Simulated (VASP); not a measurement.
## The (1 1 0) face of ZrRu: relaxation and electronic structure

How does the (1 1 0) face of ZrRu behave as a surface? The start is a cell from a database of measured crystal structures.

Program: VASP 6.6.1. Level of theory: PBE with D3(BJ); plane waves and PAW (Zr_sv, Ru_pv). Results are calculated unless marked as measured.

**1. The structure**

The cell holds 10 atoms: 5 Zr and 5 Ru. Cell: a = 3.250 Å, b = 4.596 Å, c = 24.192 Å, α = 90.0°, β = 90.0°, γ = 90.0°. It derives from ZrRu. The (1 1 0) slab of ZrRu, cut from the database cell. Vacuum lies along c.

**2. Surface relaxation**

The free atoms relax, while those held by selective dynamics keep their cut positions.

Contents of INCAR:

```
SYSTEM = ZrRu
PREC = Normal
ENCUT = 300
EDIFF = 1E-05
NELM = 120
ISMEAR = 1
SIGMA = 0.1
LREAL = .FALSE.
ALGO = Fast
GGA = PE
IVDW = 12
NBANDS = 80
LORBIT = 11
LWAVE = .FALSE.
LCHARG = .FALSE.
KPAR = 2
IBRION = 2
NSW = 40
ISIF = 2
EDIFFG = -0.03
POTIM = 0.4
MAXMIX = 40
IDIPOL = 3
LDIPOL = .TRUE.
DIPOL = 0.5 0.5 0.5
```

Contents of POSCAR:

```
ZrRu
1.0
    3.2500000000      0.0000000000      0.0000000000
    0.0000000000      4.5961940777      0.0000000000
    0.0000000000      0.0000000000     24.1923881554
Zr Ru
5 5
Selective dynamics
Direct
    0.5000000000      0.0000000000      0.3100148700  F F F
    0.5000000000      0.5000000000      0.4050074300  F F F
    0.5000000000      0.0000000000      0.5000000000  T T T
    0.5000000000      0.5000000000      0.5949925700  T T T
    0.5000000000      0.0000000000      0.6899851300  T T T
    0.0000000000      0.5000000000      0.3100148700  F F F
    0.0000000000      0.0000000000      0.4050074300  F F F
    0.0000000000      0.5000000000      0.5000000000  T T T
    0.0000000000      0.0000000000      0.5949925700  T T T
    0.0000000000      0.5000000000      0.6899851300  T T T
```

Contents of KPOINTS:

```
Automatic mesh
0
Gamma
6 4 1
0 0 0
```

Potentials, in the order of the species: Zr_sv and Ru_pv (PBE family, release 64).

The run is started by

```bash
> mpirun -np 2 vasp_std
```

Log:

```text
[banner, memory and clock lines left out]
running    2 mpi-ranks, on    1 nodes
 distrk:  each k-point on    1 cores,    2 groups
 distr:  one band on    1 cores,    1 groups

 POSCAR found type information on POSCAR ZrRu
 POSCAR found :  2 types and      10 ions
 LDA part: xc-table for (Slater+PW92), standard interpolation
 POSCAR, INCAR and KPOINTS ok, starting setup
 FFT: planning ... GRIDC
 FFT: planning ... GRID_SOFT
 FFT: planning ... GRID
 WAVECAR not read
 entering main loop
       N       E                     dE             d eps       ncg     rms          rms(c)
DAV:   1     0.101786866135E+04    0.10179E+04   -0.61295E+04  2352   0.105E+03
DAV:   2    -0.202559818407E+02   -0.10381E+04   -0.10025E+04  2112   0.382E+02
DAV:   3    -0.890210752089E+02   -0.68765E+02   -0.67263E+02  3040   0.719E+01
DAV:   4    -0.968946976179E+02   -0.78736E+01   -0.78381E+01  3168   0.200E+01
DAV:   5    -0.973662021323E+02   -0.47150E+00   -0.47128E+00  2736   0.450E+00    0.341E+01
RMM:   6    -0.945960366729E+02    0.27702E+01   -0.21514E+01  2208   0.114E+01    0.171E+01
RMM:   7    -0.112064390652E+03   -0.17468E+02   -0.38985E+01  2390   0.156E+01    0.347E+01
RMM:   8    -0.937473013498E+02    0.18317E+02   -0.21786E+01  2301   0.124E+01    0.118E+01
RMM:   9    -0.911572911332E+02    0.25900E+01   -0.60845E+00  2162   0.708E+00    0.460E+00
RMM:  10    -0.923721291718E+02   -0.12148E+01   -0.23023E+00  2608   0.245E+00    0.598E+00
RMM:  11    -0.911779344812E+02    0.11942E+01   -0.52946E-01  2494   0.146E+00    0.337E+00
RMM:  12    -0.910905772525E+02    0.87357E-01   -0.18753E-01  2365   0.113E+00    0.232E+00
RMM:  13    -0.910517428332E+02    0.38834E-01   -0.14370E-01  2341   0.111E+00    0.125E+00
RMM:  14    -0.910362005345E+02    0.15542E-01   -0.79477E-02  2523   0.644E-01    0.587E-01
RMM:  15    -0.910358255492E+02    0.37499E-03   -0.26036E-02  2696   0.373E-01    0.384E-01
RMM:  16    -0.910355806858E+02    0.24486E-03   -0.82399E-03  2536   0.261E-01    0.240E-01
WARNING in EDDRMM: call to ZHEGV failed, returncode =   8  4     62
RMM:  17    -0.910352176679E+02    0.36302E-03   -0.72718E-03  2797   0.168E-01    0.610E-02
RMM:  18    -0.910354088034E+02   -0.19114E-03   -0.24648E-03  2840   0.957E-02    0.577E-02
RMM:  19    -0.910354109024E+02   -0.20990E-05   -0.92970E-04  2534   0.684E-02    0.447E-02
RMM:  20    -0.910354198059E+02   -0.89035E-05   -0.43609E-04  2466   0.455E-02    0.294E-02
RMM:  21    -0.910354624112E+02   -0.42605E-04   -0.22890E-04  2226   0.309E-02    0.204E-02
RMM:  22    -0.910355508230E+02   -0.88412E-04   -0.12054E-04  2137   0.256E-02    0.767E-03
WARNING in EDDRMM: call to ZHEGV failed, returncode =   6  3     56
RMM:  23    -0.910356521153E+02   -0.10129E-03   -0.95170E-05  1836   0.199E-02    0.792E-03
RMM:  24    -0.910357366575E+02   -0.84542E-04   -0.41985E-05  1434   0.134E-02    0.574E-03
RMM:  25    -0.910358259331E+02   -0.89276E-04   -0.29245E-05  1442   0.112E-02    0.331E-03
RMM:  26    -0.910358746634E+02   -0.48730E-04   -0.16375E-05  1170   0.836E-03    0.168E-03
RMM:  27    -0.910359099784E+02   -0.35315E-04   -0.14068E-05  1043   0.720E-03    0.165E-03
RMM:  28    -0.910359157103E+02   -0.57319E-05   -0.69528E-06   811   0.584E-03
   1 F= -.95721170E+02 E0= -.95722168E+02  d E =-.957212E+02
 curvature:   0.00 expect dE= 0.000E+00 dE for cont linesearch  0.000E+00
 trial: gam= 0.00000 g(F)=  0.102E+00 g(S)=  0.000E+00 ort = 0.000E+00 (trialstep = 0.100E+01)
 search vector abs. value=  0.102E+00
 bond charge predicted
       N       E                     dE             d eps       ncg     rms          rms(c)
DAV:   1    -0.909611036750E+02    0.74806E-01   -0.28155E+01  2168   0.303E+01    0.885E-01
RMM:   2    -0.911035780357E+02   -0.14247E+00   -0.14907E+00  1934   0.445E+00    0.408E-01
RMM:   3    -0.911144297771E+02   -0.10852E-01   -0.13814E-01  2234   0.110E+00    0.281E-01
RMM:   4    -0.911163745854E+02   -0.19448E-02   -0.25160E-02  2669   0.369E-01    0.172E-01
RMM:   5    -0.911169740558E+02   -0.59947E-03   -0.55919E-03  2681   0.177E-01    0.705E-02
RMM:   6    -0.911170928357E+02   -0.11878E-03   -0.16915E-03  2700   0.905E-02    0.483E-02
RMM:   7    -0.911171743534E+02   -0.81518E-04   -0.55110E-04  2478   0.504E-02    0.187E-02
RMM:   8    -0.911171994932E+02   -0.25140E-04   -0.21496E-04  2133   0.296E-02    0.944E-03
RMM:   9    -0.911172180951E+02   -0.18602E-04   -0.83056E-05  1782   0.195E-02    0.536E-03
RMM:  10    -0.911172269055E+02   -0.88104E-05   -0.40202E-05  1536   0.145E-02
   2 F= -.95803697E+02 E0= -.95804527E+02  d E =-.825263E-01
[...]
WARNING in EDDRMM: call to ZHEGV failed, returncode =   8  4     66
[... from here on, the cycles between the ionic steps are left out ...]
   3 F= -.95846145E+02 E0= -.95848012E+02  d E =-.124975E+00
[...]
WARNING in EDDRMM: call to ZHEGV failed, returncode =   8  4     42
WARNING in EDDRMM: call to ZHEGV failed, returncode =   6  3     41
   4 F= -.95858421E+02 E0= -.95860573E+02  d E =-.122763E-01
   5 F= -.95862084E+02 E0= -.95864436E+02  d E =-.159393E-01
   6 F= -.95862134E+02 E0= -.95864507E+02  d E =-.159895E-01
   7 F= -.95862128E+02 E0= -.95864493E+02  d E =-.159830E-01
   8 F= -.95862578E+02 E0= -.95864995E+02  d E =-.449756E-03
[...]
WARNING in EDDRMM: call to ZHEGV failed, returncode =   6  3     51
   9 F= -.95862789E+02 E0= -.95865264E+02  d E =-.661061E-03
  10 F= -.95863252E+02 E0= -.95865732E+02  d E =-.462638E-03
  11 F= -.95864061E+02 E0= -.95866563E+02  d E =-.127213E-02
  12 F= -.95864128E+02 E0= -.95866643E+02  d E =-.133890E-02
  13 F= -.95864386E+02 E0= -.95866920E+02  d E =-.258441E-03
 trial-energy change:   -0.000258  1 .order   -0.000243   -0.000292   -0.000194
 step:   2.2376(harm=  2.2376)  dis= 0.00000  next Energy=   -95.864561 (dE=-0.433E-03)
 bond charge predicted
       N       E                     dE             d eps       ncg     rms          rms(c)
DAV:   1    -0.911549402386E+02    0.68957E-02   -0.96894E-01  2000   0.625E+00    0.151E-01
RMM:   2    -0.911590190237E+02   -0.40788E-02   -0.43087E-02  1861   0.945E-01    0.271E-02
RMM:   3    -0.911593432364E+02   -0.32421E-03   -0.39789E-03  2002   0.228E-01    0.127E-02
RMM:   4    -0.911594487813E+02   -0.10554E-03   -0.96106E-04  2510   0.756E-02    0.168E-02
RMM:   5    -0.911594631266E+02   -0.14345E-04   -0.15635E-04  2037   0.282E-02    0.165E-02
RMM:   6    -0.911594662466E+02   -0.31200E-05   -0.36168E-05  1452   0.140E-02
  14 F= -.95864616E+02 E0= -.95867185E+02  d E =-.487893E-03
 curvature:  -5.14 expect dE=-0.910E-04 dE for cont linesearch -0.525E-06
 trial: gam=-0.03420 g(F)=  0.177E-04 g(S)=  0.000E+00 ort = 0.135E-04 (trialstep = 0.105E+01)
 search vector abs. value=  0.189E-04
 reached required accuracy - stopping structural energy minimisation
```

The job ended after 6.9 min (2 MPI ranks of AMD EPYC 7R43, shared host; peak memory 0.46 GiB; 14 min of CPU time).

Lines that name or quote the potential files are left out of all logs, and their timing lines are given in words.

Parts of OUTCAR (step 2):

```text
ion  position               nearest neighbor table
   1  0.500  0.000  0.310-   7 2.81   7 2.81   6 2.81   6 2.81   6 2.81   6 2.81   2 3.25   2 3.25

  LATTYP: Found a simple orthorhombic cell.
 ALAT       =     3.2500000000
 B/A-ratio  =     1.4142135624
 C/A-ratio  =     7.4438117401

 Subroutine GETGRP returns: Found  8 space group operations
 (whereof  8 operations were pure point group operations)

The static configuration has the point symmetry D_2h.

 Found     12 irreducible k-points:

   k-points           NKPTS =     12   k-points in BZ     NKDIM =     12   number of bands    NBANDS=     80

   dimension x,y,z NGX =    14 NGY =   20 NGZ =  108
   dimension x,y,z NGXF=    28 NGYF=   40 NGZF=  216

   ENCUT  =  300.0 eV  22.05 Ry    4.70 a.u.   4.59  6.49 34.17*2*pi/ulx,y,z

   NELECT =     130.0000    total number of electrons

 k-points in reciprocal lattice and weights: Automatic mesh
   0.00000000  0.00000000  0.00000000       0.042
   0.16666667  0.00000000  0.00000000       0.083
   0.33333333  0.00000000  0.00000000       0.083
   0.50000000  0.00000000  0.00000000       0.042
   0.00000000  0.25000000  0.00000000       0.083
   0.16666667  0.25000000  0.00000000       0.167
   0.33333333  0.25000000  0.00000000       0.167
   0.50000000  0.25000000  0.00000000       0.083
   0.00000000  0.50000000  0.00000000       0.042
   0.16666667  0.50000000  0.00000000       0.083
   0.33333333  0.50000000  0.00000000       0.083
   0.50000000  0.50000000  0.00000000       0.042

 Edisp (eV)   -4.70255

 dipolmoment           0.000000      0.000000     -0.024536 electrons x Angstroem

 average (electrostatic) potential at core
       1 -80.7622       2 -80.3509       3 -80.4049       4 -80.1733       5 -80.8221
       6 -75.8077       7 -76.3348       8 -76.2843       9 -76.2966      10 -75.8447

 E-fermi :   3.1734

 k-point     1 :       0.0000    0.0000    0.0000
  band No.  band energies     occupation
    ...
     60       1.9669      2.00000
     61       2.2602      2.00000
     62       2.2872      2.00000
     63       2.5219      2.00000
     64       3.0712      2.05453
     65       3.2765     -0.05612
     66       4.1814     -0.00000
     67       4.2824     -0.00000
     68       4.5079     -0.00000
     69       4.6403     -0.00000
    ...

 k-point     2 :       0.1667    0.0000    0.0000
  band No.  band energies     occupation
    ...
     61       1.9839      2.00000
     62       2.3645      2.00000
     63       2.4396      2.00000
     64       3.0110      2.04398
     65       3.0310      2.06172
     66       3.7591     -0.00000
     67       4.2969     -0.00000
     68       4.3025     -0.00000
     69       4.4588     -0.00000
     70       4.6644     -0.00000
    ...

 k-point     3 :       0.3333    0.0000    0.0000
  band No.  band energies     occupation
    ...
     63       2.1897      2.00000
     64       2.6969      2.00000
     65       2.7797      2.00000
     66       2.9759      2.01731
     67       3.0221      2.05413
     68       3.6351     -0.00000
     69       4.0784     -0.00000
     70       4.0992     -0.00000
     71       4.4061     -0.00000
     72       4.5006     -0.00000
    ...

 Edisp (eV)   -4.70515

  Total      -8.03604    -8.70794    -3.16283     0.00000     0.00000     0.00000
  in kB     -35.62808   -38.60697   -14.02252     0.00000     0.00000     0.00000
  external pressure =      -29.42 kB  Pullay stress =        0.00 kB

  energy-cutoff  :      300.00
  volume of cell :      361.38
      direct lattice vectors                 reciprocal lattice vectors
     3.250000000  0.000000000  0.000000000     0.307692308  0.000000000  0.000000000
     0.000000000  4.596194078  0.000000000     0.000000000  0.217571317  0.000000000
     0.000000000  0.000000000 24.192388155     0.000000000  0.000000000  0.041335316

 POSITION                                       TOTAL-FORCE (eV/Angst)
 -----------------------------------------------------------------------------------
      1.62500      0.00000      7.50000         0.000000      0.000000     -0.460283
      1.62500      2.29810      9.79810         0.000000      0.000000     -0.731040
      1.62500      0.00000     12.10174         0.000000      0.000000     -0.007659
      1.62500      2.29810     14.40422         0.000000      0.000000      0.000272
      1.62500      0.00000     16.72574         0.000000      0.000000     -0.007754
      0.00000      2.29810      7.50000         0.000000      0.000000      1.347041
      0.00000      0.00000      9.79810         0.000000      0.000000     -0.161073
      0.00000      2.29810     12.08332         0.000000      0.000000      0.017809
      0.00000      0.00000     14.39468         0.000000      0.000000      0.004434
      0.00000      2.29810     16.50815         0.000000      0.000000     -0.001747
 -----------------------------------------------------------------------------------
    total drift:                                0.000000     -0.000000      0.003183

  FREE ENERGIE OF THE ION-ELECTRON SYSTEM (eV)
  ---------------------------------------------------
  free  energy   TOTEN  =       -95.8646159207 eV

  energy  without entropy=      -95.8723231726  energy(sigma->0) =      -95.86718500

 reached required accuracy - stopping structural energy minimisation

 vacuum level on the upper side and lower side of the slab         6.742         7.049

 total charge
# of ion       s       p       d       tot
------------------------------------------
    1        2.234   5.968   1.568   9.770
    2        2.237   6.010   1.596   9.843
    3        2.237   6.007   1.607   9.851
    4        2.243   6.012   1.648   9.903
    5        2.233   5.964   1.566   9.763
    6        0.367   6.127   6.111  12.605
    7        0.388   6.201   6.090  12.679
    8        0.387   6.199   6.101  12.687
    9        0.386   6.205   6.082  12.673
   10        0.385   6.150   6.143  12.678
--------------------------------------------------
tot         13.096  60.844  38.512 112.452

[... 3 further parts left out ...]
```

CONTCAR:

```
ZrRu
   1.00000000000000
     3.2500000000000000    0.0000000000000000    0.0000000000000000
     0.0000000000000000    4.5961940776999999    0.0000000000000000
     0.0000000000000000    0.0000000000000000   24.1923881553999998
  Zr              Ru
     5     5
Selective dynamics
Direct
     0.5000000000000000    0.0000000000000000    0.3100148700000034   F   F   F
     0.5000000000000000    0.5000000000000000    0.4050074299999977   F   F   F
     0.5000000000000000    0.0000000000000000    0.5002293707405913   T   T   T
     0.5000000000000000    0.5000000000000000    0.5954030425244164   T   T   T
     0.5000000000000000    0.0000000000000000    0.6913635642198661   T   T   T
     0.0000000000000000    0.5000000000000000    0.3100148700000034   F   F   F
     0.0000000000000000    0.0000000000000000    0.4050074299999977   F   F   F
     0.0000000000000000    0.5000000000000000    0.4994677935027648   T   T   T
     0.0000000000000000    0.0000000000000000    0.5950085017901735   T   T   T
     0.0000000000000000    0.5000000000000000    0.6823694533523246   T   T   T
```

Dispersion corrections of this kind ignore metallic screening and tend to overbind metals. The run keeps the 4 symmetry operations of its start, so it cannot find a distortion of lower symmetry.

Step by step:

```tsv
step	energy less that of the first step (eV)	largest force (eV/Å)
1	0.0000	1.3432
2	-0.0825	0.9000
3	-0.1250	0.4352
4	-0.1373	0.2154
5	-0.1409	0.0689
6	-0.1410	0.0589
7	-0.1410	0.0786
8	-0.1414	0.0358
9	-0.1416	0.0543
10	-0.1421	0.0448
11	-0.1429	0.0471
12	-0.1430	0.0699
13	-0.1432	0.0443
14	-0.1434	0.0178
```

The atoms that moved most (Å):

```tsv
atom	dx	dy	dz	length
Ru10	0.000	0.000	-0.184	0.184
Zr5	0.000	0.000	0.033	0.033
Ru8	0.000	0.000	-0.013	0.013
Zr4	0.000	0.000	0.010	0.010
Zr3	0.000	0.000	0.006	0.006
```

Final coordinates:

```xyz
10
Lattice="3.2500 0.0000 0.0000 0.0000 4.5962 0.0000 0.0000 0.0000 24.1924" Properties=species:S:1:pos:R:3
Zr    1.6250    0.0000    7.5000
Zr    1.6250    2.2981    9.7981
Zr    1.6250    0.0000   12.1017
Zr    1.6250    2.2981   14.4042
Zr    1.6250    0.0000   16.7257
Ru    0.0000    2.2981    7.5000
Ru    0.0000    0.0000    9.7981
Ru    0.0000    2.2981   12.0833
Ru    0.0000    0.0000   14.3947
Ru    0.0000    2.2981   16.5081
```

This step gave:

```
electronic cycles                               : 111
electrons                                       : 130
free energy (TOTEN)                             : -95.8646 eV
energy at zero smearing                         : -95.8672 eV
Fermi energy                                    : 3.173 eV
labelled metallic, from the levels on this mesh : yes
dipole moment                                   : 0, 0, -0.02454 e·Å
```

The run ended after 14 ionic steps, 0.143 eV below its first step, once the forces on the free atoms met EDIFFG = -0.03.

Only the dipole across the slab is computed (IDIPOL = 3); zeros along the plane are no results.

VASP counts the dipole in electrons times Å, so a positive number points the physical dipole along −c.

(Continued in part 2 of 2.)

[Lines on the potential files, build, host, timing and source positions are cut from VASP's logs without a mark.]

[Logs are printed without paths, hosts, clocks, repeated set-up lines and the standing remarks that a program may print on its own settings, such as how far it seeks lower states.]

[Hosts, paths, dates, database ids (printed as entryN), source tags and the programs' standing remarks are cut or masked in the printed files.]

[In band tables of VASP the shares of atoms and orbitals are scaled to a sum of 1 inside the atoms' spheres.]

[Runs that stopped without an error message from VASP are left out.]
